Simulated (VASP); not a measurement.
# InAs (F-43m) in VASP: single point with r2SCAN+rVV10

Aim: the single point of InAs with r2SCAN+rVV10.

All numbers are computed with VASP 6.6.1; they aren't measurements. Logs are shortened: lines on timing, memory, paths and dates and some standing lists are left out, and cuts for length are marked.

**The experiment to reproduce.**

A printed reference work, data compilation reports, for a bulk crystal of InAs at 4.2 K: band gap 0.418 eV (direct).

The results are compared with them further down.

**1. The cell of the first run**

The structure is cubic, space group F-43m (No. 216). The conventional cell has a = 6.082 Å, b = 6.082 Å, c = 6.082 Å, α = 90.00°, β = 90.00°, γ = 90.00°. Within 3.5 Å of In (site symmetry -43m) lie 4 As at 2.63 Å. Within 3.5 Å of As (site symmetry -43m) lie 4 In at 2.63 Å.

**2. Single point, r2SCAN+rVV10**

Input file POSCAR:

```
InAs
1.0
    0.0000000000      3.0410702989      3.0410702989
    3.0410702989      0.0000000000      3.0410702989
    3.0410702989      3.0410702989      0.0000000000
In As
1 1
Direct
    0.0000000000      0.0000000000      0.0000000000
    0.2500000000      0.2500000000      0.2500000000
```

Input file INCAR.step1:

```
PREC = Accurate
ENCUT = 550
ISMEAR = 0
SIGMA = 0.01
LREAL = False
LASPH = True
NELM = 120
NBANDS = 16
GGA = PE
ALGO = Normal
EDIFF = 1E-5
LWAVE = True
LCHARG = False
GGA_COMPAT = False
```

Input file INCAR.step2:

```
PREC = Accurate
ENCUT = 550
EDIFF = 1E-6
ISMEAR = 0
SIGMA = 0.01
LREAL = False
LASPH = True
NELM = 120
ALGO = Normal
ISIF = 2
LWAVE = False
LCHARG = False
METAGGA = R2SCAN
LMIXTAU = True
LUSE_VDW = True
IVDW_NL = 2
BPARAM = 11.95
CPARAM = 0.0093
NBANDS = 16
ISTART = 1
GGA_COMPAT = False
```

Input file KPOINTS:

```
regular mesh
0
Gamma
  6 6 6
```

Potentials or basis: VASP PAW PBE potentials, release 64 (In_d, As).

Started as:

```
$ cat potpaw_PBE.64/In_d/POTCAR potpaw_PBE.64/As/POTCAR > POTCAR
$ cp INCAR.step1 INCAR
$ mpirun -np 1 vasp_std > vasp.out
$ cp INCAR.step2 INCAR
$ mpirun -np 1 vasp_std > vasp.out
```

OUTCAR:

```text
PREC = Accurate
   ENCUT = 550
   EDIFF = 1E-6
   ISMEAR = 0
   LREAL = False
   LASPH = True
   NELM = 120
   ISIF = 2
   METAGGA = R2SCAN
   IVDW_NL = 2
   BPARAM = 11.95
   ISTART = 1

 ion  position               nearest neighbor table
   1  0.000  0.000  0.000-   2 2.63   2 2.63   2 2.63   2 2.63
   2  0.250  0.250  0.250-   1 2.63   1 2.63   1 2.63   1 2.63

  LATTYP: Found a face centered cubic cell.
 ALAT       =     6.0821405978

  Lattice vectors:

 A1 = (   0.0000000000,   3.0410702989,   3.0410702989)
 A2 = (   3.0410702989,   0.0000000000,   3.0410702989)
 A3 = (   3.0410702989,   3.0410702989,   0.0000000000)

Analysis of symmetry for initial positions (statically):
=====================================================================
 Subroutine PRICEL returns:
 Original cell was already a primitive cell.

 Routine SETGRP: Setting up the symmetry group for a
 face centered cubic supercell.

 Subroutine GETGRP returns: Found 24 space group operations
 (whereof 24 operations were pure point group operations)
 out of a pool of 48 trial point group operations.

The static configuration has the point symmetry T_d .

Analysis of symmetry for dynamics (positions and initial velocities):
=====================================================================
 Subroutine PRICEL returns:
 Original cell was already a primitive cell.

 Routine SETGRP: Setting up the symmetry group for a
 face centered cubic supercell.

 Subroutine GETGRP returns: Found 24 space group operations
 (whereof 24 operations were pure point group operations)
 out of a pool of 48 trial point group operations.

The dynamic configuration has the point symmetry T_d .

 Subroutine INISYM returns: Found 24 space group operations
 (whereof 24 operations are pure point group operations),
 and found     1 'primitive' translations

----------------------------------------------------------------------------------------

                                     Primitive cell

  volume of cell :      56.2483

  direct lattice vectors                    reciprocal lattice vectors
     0.000000000  3.041070299  3.041070299    -0.164415798  0.164415798  0.164415798
     3.041070299  0.000000000  3.041070299     0.164415798 -0.164415798  0.164415798
     3.041070299  3.041070299  0.000000000     0.164415798  0.164415798 -0.164415798

  length of vectors
     4.300722861  4.300722861  4.300722861     0.284776516  0.284776516  0.284776516

  position of ions in fractional coordinates (direct lattice)
     0.000000000  0.000000000  0.000000000
     0.250000000  0.250000000  0.250000000

  ion indices of the primitive-cell ions
   primitive index   ion index
                 1           1
                 2           2

----------------------------------------------------------------------------------------

 KPOINTS: regular mesh

Automatic generation of k-mesh.
 Grid dimensions read from file:
 generate k-points for:    6    6    6

 Generating k-lattice:

  Cartesian coordinates                     Fractional coordinates (reciprocal lattice)
    -0.027402633  0.027402633  0.027402633     0.166666667  0.000000000  0.000000000
     0.027402633 -0.027402633  0.027402633     0.000000000  0.166666667  0.000000000
     0.027402633  0.027402633 -0.027402633     0.000000000  0.000000000  0.166666667

  Length of vectors
     0.047462753  0.047462753  0.047462753

  Shift w.r.t. Gamma in fractional coordinates (k-lattice)
     0.000000000  0.000000000  0.000000000

 Subroutine IBZKPT returns following result:
 ===========================================

 Found     16 irreducible k-points:

 Following reciprocal coordinates:
            Coordinates               Weight
  0.000000  0.000000  0.000000      1.000000
  0.166667  0.000000  0.000000      8.000000
  0.333333  0.000000  0.000000      8.000000
  0.500000  0.000000  0.000000      4.000000
  0.166667  0.166667  0.000000      6.000000
  0.333333  0.166667  0.000000     24.000000
[... 8 lines left out ...]
 -0.333333  0.333333  0.166667     24.000000
 -0.333333  0.500000  0.166667     12.000000
   k-points           NKPTS =     16   k-points in BZ     NKDIM =     16   number of bands    NBANDS=     16
   number of dos      NEDOS =    301   number of ions     NIONS =      2
   total plane-waves  NPLWV =  46656
   dimension x,y,z NGX =    36 NGY =   36 NGZ =   36
   dimension x,y,z NGXF=    72 NGYF=   72 NGZF=   72
   ions per type =               1   1
   NGX,Y,Z   is equivalent  to a cutoff of  13.92, 13.92, 13.92 a.u.
   NGXF,Y,Z  is equivalent  to a cutoff of  27.83, 27.83, 27.83 a.u.
 SYSTEM =  unknown system
   PREC   = accura    normal or accurate (medium, high low for compatibility)
   ISTART =      1    job   : 0-new  1-cont  2-samecut
   ICHARG =      0    charge: 1-file 2-atom 10-const
   ISPIN  =      1    spin polarized calculation?
   LNONCOLLINEAR =      F non collinear calculations
   LSORBIT =      F    spin-orbit coupling
   LASPH  =      T    aspherical Exc in radial PAW
   ENCUT  =  550.0 eV  40.42 Ry    6.36 a.u.   8.22  8.22  8.22*2*pi/ulx,y,z
   NELM   =    120;   NELMIN=  2; NELMDL=  0     # of ELM steps
   EDIFF  = 0.1E-05   stopping-criterion for ELM
   LREAL  =      F    real-space projection
   EDIFFG = 0.1E-04   stopping-criterion for IOM
   NSW    =      0    number of steps for IOM
   IBRION =     -1    ionic relax: 0-MD 1-quasi-New 2-CG
   NFREE  =      0    steps in history (QN), initial steepest desc. (CG)
   ISIF   =      2    stress and relaxation
   ISYM   =      2    0-nonsym 1-usesym 2-fastsym
   POTIM  = 0.5000    time-step for ionic-motion
   TEBEG  =    0.0;   TEEND  =   0.0 temperature during run
   PSTRESS=    0.0 pullay stress
   NELECT =      18.0000    total number of electrons
   NUPDOWN=      -1.0000    fix difference up-down
   EMIN   =  10.00;   EMAX   =-10.00  energy-range for DOS
   EFERMI =   0.00;   METHOD = LEGACY
   ISMEAR =     0;   SIGMA  =   0.01  broadening in eV -4-tet -1-fermi 0-gaus
   EFERMI_NEDOS =   21; number of points for ismear=-14 and -15
   IALGO  =     38    algorithm
   IMIX   =      4    mixing-type and parameters
     AMIX     =   0.40;   BMIX     =  1.00
     AMIX_MAG =   1.60;   BMIX_MAG =  1.00
  volume/ion in A,a.u.               =      28.12       189.79
  Fermi-wavevector in a.u.,A,eV,Ry     =   1.119771  2.116060 17.060169  1.253887
  Thomas-Fermi vector in A             =   2.256413
   LORBIT       =      0    0 simple, 1 ext, 2 COOP (PROOUT), +10 PAW based schemes
   METAGGA = R2SCAN    functional components
   LHFCALC =     F    Hartree Fock is set to
   AEXX    =    0.0000 exact exchange contribution
   IVDW_NL    =     2    kernel type
   BPARAM     =11.9500
   IVDW    =     0    specifies the selected vdW correction
   LEPSILON=     F    determine dielectric tensor
   LRPA    =     F    only Hartree local field effects (RPA)
 non-spin polarized calculation
 Gauss-broadening in eV      SIGMA  =   0.01
  energy-cutoff  :      550.00
  volume of cell :       56.25
 maximum number of plane-waves:      1676
 NGX is ok and might be reduce to    36

 number of electron      18.0000004 magnetization

 Free energy of the ion-electron system (eV)
  ---------------------------------------------------
  ext. energy  EPLUGINS =         0.00000000
  ---------------------------------------------------
  free energy    TOTEN  =       -37.52011142 eV

  energy without entropy =      -37.52011142  energy(sigma->0) =      -37.52011142

 E-fermi :   4.1509     XC(G=0):  -9.6388

 val. band max:        4.0934679970   @ k =   0.0000   0.0000   0.0000
 cond. band min:       4.2209020133   @ k =   0.0000   0.0000   0.0000
 fundamental gap:      0.1274340163
 Fermi energy:         4.1508527680

 k-point     1 :       0.0000    0.0000    0.0000
  band No.  band energies     occupation
      1     -10.7164      2.00000
      2     -10.7164      2.00000
      3     -10.7164      2.00000
      4     -10.5759      2.00000
      5     -10.5759      2.00000
      6      -8.0991      2.00000
[... 8 lines left out ...]
     15      14.1998      0.00000
     16      14.1998      0.00000

 k-point     2 :       0.1667    0.0000    0.0000
  band No.  band energies     occupation
      1     -10.7513      2.00000
      2     -10.7063      2.00000
      3     -10.7063      2.00000
      4     -10.5758      2.00000
      5     -10.5758      2.00000
      6      -7.8095      2.00000
[... 8 lines left out ...]
     15      13.1056      0.00000
     16      13.1056      0.00000

 k-point     3 :       0.3333    0.0000    0.0000
  band No.  band energies     occupation
      1     -10.8143      2.00000
      2     -10.6893      2.00000
      3     -10.6893      2.00000
      4     -10.5723      2.00000
      5     -10.5723      2.00000
      6      -7.0929      2.00000
[... 8 lines left out ...]
     15      13.6181      0.00000
     16      13.6181      0.00000

 k-point     4 :       0.5000    0.0000    0.0000
  band No.  band energies     occupation
      1     -10.8434      2.00000
      2     -10.6828      2.00000
      3     -10.6828      2.00000
      4     -10.5685      2.00000
      5     -10.5685      2.00000
      6      -6.6024      2.00000
[... 8 lines left out ...]
     15      15.3831      0.00000
     16      15.3831      0.00000

 k-point     5 :       0.1667    0.1667    0.0000
  band No.  band energies     occupation
      1     -10.7720      2.00000
      2     -10.6962      2.00000
      3     -10.6962      2.00000
      4     -10.5838      2.00000
      5     -10.5701      2.00000
      6      -7.7141      2.00000
[... 8 lines left out ...]
     15      13.9761      0.00000
     16      14.5131      0.00000

 k-point     6 :       0.3333    0.1667    0.0000
  band No.  band energies     occupation
      1     -10.8223      2.00000
      2     -10.6812      2.00000
      3     -10.6773      2.00000
      4     -10.5877      2.00000
      5     -10.5654      2.00000
      6      -7.1323      2.00000
[... 8 lines left out ...]
     15      14.6164      0.00000
     16      14.7007      0.00000

 k-point     7 :       0.5000    0.1667    0.0000
  band No.  band energies     occupation
      1     -10.8533      2.00000
      2     -10.6755      2.00000
      3     -10.6692      2.00000
      4     -10.5804      2.00000
      5     -10.5659      2.00000
      6      -6.4934      2.00000
[... 8 lines left out ...]
     15      15.0308      0.00000
     16      15.4831      0.00000

 k-point     8 :      -0.3333    0.1667    0.0000
  band No.  band energies     occupation
      1     -10.8418      2.00000
      2     -10.6777      2.00000
      3     -10.6762      2.00000
      4     -10.5751      2.00000
      5     -10.5724      2.00000
      6      -6.6662      2.00000
[... 8 lines left out ...]
     15      13.9388      0.00000
     16      15.3199      0.00000

 k-point     9 :      -0.1667    0.1667    0.0000
  band No.  band energies     occupation
      1     -10.7952      2.00000
      2     -10.6948      2.00000
      3     -10.6886      2.00000
      4     -10.5799      2.00000
      5     -10.5715      2.00000
      6      -7.3719      2.00000
[... 8 lines left out ...]
     15      13.7027      0.00000
     16      14.6522      0.00000

 k-point    10 :       0.3333    0.3333    0.0000
  band No.  band energies     occupation
      1     -10.8642      2.00000
      2     -10.6546      2.00000
      3     -10.6546      2.00000
      4     -10.6030      2.00000
      5     -10.5584      2.00000
      6      -6.7518      2.00000
[... 8 lines left out ...]
     15      15.3781      0.00000
     16      16.9239      0.00000

 k-point    11 :       0.5000    0.3333    0.0000
  band No.  band energies     occupation
      1     -10.8850      2.00000
      2     -10.6500      2.00000
      3     -10.6441      2.00000
      4     -10.6023      2.00000
      5     -10.5582      2.00000
      6      -6.2243      2.00000
[... 8 lines left out ...]
     15      15.8473      0.00000
     16      16.5360      0.00000

 k-point    12 :      -0.3333    0.3333    0.0000
  band No.  band energies     occupation
      1     -10.8715      2.00000
      2     -10.6637      2.00000
      3     -10.6532      2.00000
      4     -10.5873      2.00000
      5     -10.5686      2.00000
      6      -6.1774      2.00000
[... 8 lines left out ...]
     15      13.7528      0.00000
     16      17.3659      0.00000

 k-point    13 :       0.5000    0.5000    0.0000
  band No.  band energies     occupation
      1     -10.9040      2.00000
      2     -10.6332      2.00000
      3     -10.6332      2.00000
      4     -10.6136      2.00000
      5     -10.5526      2.00000
      6      -6.0526      2.00000
[... 8 lines left out ...]
     15      16.1091      0.00000
     16      16.8206      0.00000

 k-point    14 :       0.5000    0.3333    0.1667
  band No.  band energies     occupation
      1     -10.8578      2.00000
      2     -10.6700      2.00000
      3     -10.6580      2.00000
      4     -10.5909      2.00000
      5     -10.5643      2.00000
      6      -6.5520      2.00000
[... 8 lines left out ...]
     15      15.2186      0.00000
     16      16.6098      0.00000

 k-point    15 :      -0.3333    0.3333    0.1667
  band No.  band energies     occupation
      1     -10.8709      2.00000
      2     -10.6689      2.00000
      3     -10.6492      2.00000
      4     -10.5872      2.00000
      5     -10.5680      2.00000
      6      -6.1769      2.00000
[... 8 lines left out ...]
     15      15.4733      0.00000
     16      16.4000      0.00000

 k-point    16 :      -0.3333    0.5000    0.1667
  band No.  band energies     occupation
      1     -10.8875      2.00000
      2     -10.6559      2.00000
      3     -10.6376      2.00000
      4     -10.5987      2.00000
      5     -10.5619      2.00000
      6      -6.0150      2.00000
[... 8 lines left out ...]
     15      16.2315      0.00000
     16      16.5122      0.00000

------------------------ aborting loop because EDIFF is reached ----------------------------------------

  FORCE on cell =-STRESS in cart. coord.  units (eV):
  Direction    XX          YY          ZZ          XY          YZ          ZX
  --------------------------------------------------------------------------------------
  -------------------------------------------------------------------------------------
  Total        0.0387634      0.0387634      0.0387634      0.0000000     -0.0000000     -0.0000000
  in kB        1.1041369      1.1041369      1.1041369      0.0000000     -0.0000000     -0.0000000
  external PRESSURE =       1.1041369 kB  Pullay stress =       0.0000000 kB

 VOLUME and BASIS-vectors are now :
 -----------------------------------------------------------------------------
  energy-cutoff  :      550.00
  volume of cell :       56.25
      direct lattice vectors                 reciprocal lattice vectors
     0.000000000  3.041070299  3.041070299    -0.164415798  0.164415798  0.164415798
     3.041070299  0.000000000  3.041070299     0.164415798 -0.164415798  0.164415798
     3.041070299  3.041070299  0.000000000     0.164415798  0.164415798 -0.164415798

 POSITION                                       TOTAL-FORCE (eV/Angst)
 -----------------------------------------------------------------------------------
      0.00000      0.00000      0.00000        -0.000000     -0.000000     -0.000000
      1.52054      1.52054      1.52054         0.000000      0.000000      0.000000
 -----------------------------------------------------------------------------------
    total drift:                                0.000000      0.000000      0.000000

  FREE ENERGIE OF THE ION-ELECTRON SYSTEM (eV)
  ---------------------------------------------------
  free  energy   TOTEN  =       -37.5201114164 eV

  energy  without entropy=      -37.5201114164  energy(sigma->0) =      -37.52011142
```

It took 3.3 min on 1 thread of Intel Xeon 8481C, shared host; peak memory 0.4 GiB.

What came out:

- Free energy: -37.5201 eV
- Pressure: 0.1 GPa
- Band gap on the k mesh: 0.13 eV

Levels at points of the mesh, in eV from the valence-band top:
```csv
k point,band 6,band 7,band 8,band 9,band 10,band 11,band 12,band 13
"(0.00, 0.00, 0.00)",-12.19,0.00,0.00,0.00,0.13,4.24,4.24,4.24
"(0.50, 0.00, 0.00)",-10.70,-5.81,-0.99,-0.99,1.25,5.00,5.00,7.17
"(0.50, 0.50, 0.00)",-10.15,-5.87,-2.35,-2.35,1.78,2.30,9.66,9.81
```

Caveat: semilocal functionals underestimate gaps, and a narrow one can read as zero; the PAW data sets were made with another functional, which shifts forces and pressure a little; spin-orbit coupling is left out, which moves the levels of the heavy elements.

**3. Against experiment**

Step 2. Measured gap of InAs: 0.418 eV (direct; 4.2 K; a printed reference work, data compilation). This calculation gives 0.13 eV (-0.29 eV). Spin-orbit coupling on As, In is left out. The value is that of r2SCAN+rVV10, without temperature or zero-point motion.
